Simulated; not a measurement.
**HfRu in the CsCl-type structure**

Computed with an electronic-structure code (plane waves, PAW, 420 eV cutoff): PBE, scalar-relativistic, no spin polarisation, 10×10×10 k-mesh, Gaussian smearing of 0.05 eV; PAW files: the program's generated set soft_2.

```
CELL_PARAMETERS angstrom
3.24674 0.00000 0.00000
0.00000 3.24674 0.00000
0.00000 0.00000 3.24674
ATOMIC_POSITIONS crystal
Hf 0.00000 0.00000 0.00000
Ru 0.50000 0.50000 0.50000
```

The start was a prototype's sites filled with these elements; the Crystallography Open Database holds the compound in this structure.

The run above is the reference. The same cell was run again with other input settings; several of them aren't fit for production, so the rows show the settings' effect and aren't properties of the material.

| keys changed | outcome | ΔE (meV/atom) | P (GPa) | gap on the mesh (eV) | cell moment (μB) | largest force component (eV/Å) | SCF iterations | rough core-seconds | new warnings |
| --- | --- | --- | --- | --- | --- | --- | --- | --- | --- |
| none (reference) | converged | 0.0 | 0.0 | metal | – | 0.000 | – | – | – |
| scf.algorithm: "direct_min"; hamiltonian.hubbard: {"sites": [{"species": "Ru", "l": "d", "u_eff": 1.0}], "double_counting": "amf"} | converged | – | 0.2 | metal | – | 0.000 | 7 | 21 | filled band counts differ across k points |
| hamiltonian.hubbard: {"sites": [{"species": "Hf", "l": "d", "u_eff": 3.0}], "double_counting": "amf"}; kpoints.mp_grid.shift: [0.5, 0.5, 0.5]; scf.mixing.algorithm: "msr1"; scf.mixing.beta: 0.1; scf.mixing.ndim: 16 | converged | – | 0.6 | metal | – | 0.000 | 11 | 7 | filled band counts differ across k points |
| scf.occupations.width: 0.05 → 0.001; kpoints.mp_grid.shift: [0.5, 0.5, 0.5] | converged | -2.1 | 0.6 | metal | – | 0.000 | 6 | 3 | – |
| hamiltonian.pseudopotentials: {"kind": "paw", "source": "jth"}; magnetization: {"noncollinear": true, "spin_orbit": true} | refused | – | – | – | – | – | 0 | 0.1 | – |
| scf.occupations.method: "gaussian" → "cold"; scf.occupations.width: 0.05 → 0.3 | converged | -1.1 | 0.1 | metal | – | 0.000 | 7 | 5 | – |
| accuracy: "low" | converged | 0.0 | 0.0 | metal | – | 0.000 | 7 | 3 | – |
| scf.convergence.dr2_threshold: 1e-06; scf.algorithm: "density_mixing" | converged | 0.0 | 0.0 | metal | – | 0.000 | 6 | 3 | force scf threshold loose; stress scf threshold loose |

These changes also left energy (to 0.1 meV/atom), pressure, gap, moment and forces as in the reference: scf.lower_state_search: "light"; scf.algorithm: "density_mixing".

ΔE is the energy with the smearing extrapolated to zero. It is left out where the change alters the Hamiltonian or the spin treatment. The varied runs start from atomic densities (corrected by the program's trained start where that serves), with the default search for lower states unless a row changes it.

- Message for «hamiltonian.pseudopotentials: {"kind": "paw", "source": "jth"}; magnetization: {"noncollinear": true, "spin_orbit": true}»: inconsistent input (magnetization.spin_orbit, hamiltonian.pseudopotentials.kind): true requires a fully-relativistic hamiltonian.pseudopotentials.kind (nc_fr or paw_fr), or kind: all_electron without datasets and paw, which then solves Dirac's equation on LAPW.

**Question.** What happens with these changes: basis.xc_grid: 3; kpoints.mp_grid.shift: [0.5, 0.5, 0.5]?

**Answer.** outcome converged, ΔE (meV/atom) -2.1, P (GPa) 0.6, gap on the mesh (eV) metal, largest force component (eV/Å) 0.000, SCF iterations 6, rough core-seconds 3.

Of the reference: These numbers lack spin–orbit coupling.

Hardware used for the timed runs behind this: 2 threads of Arm Neoverse V1. The hosts were shared with other jobs. The program was a development build.
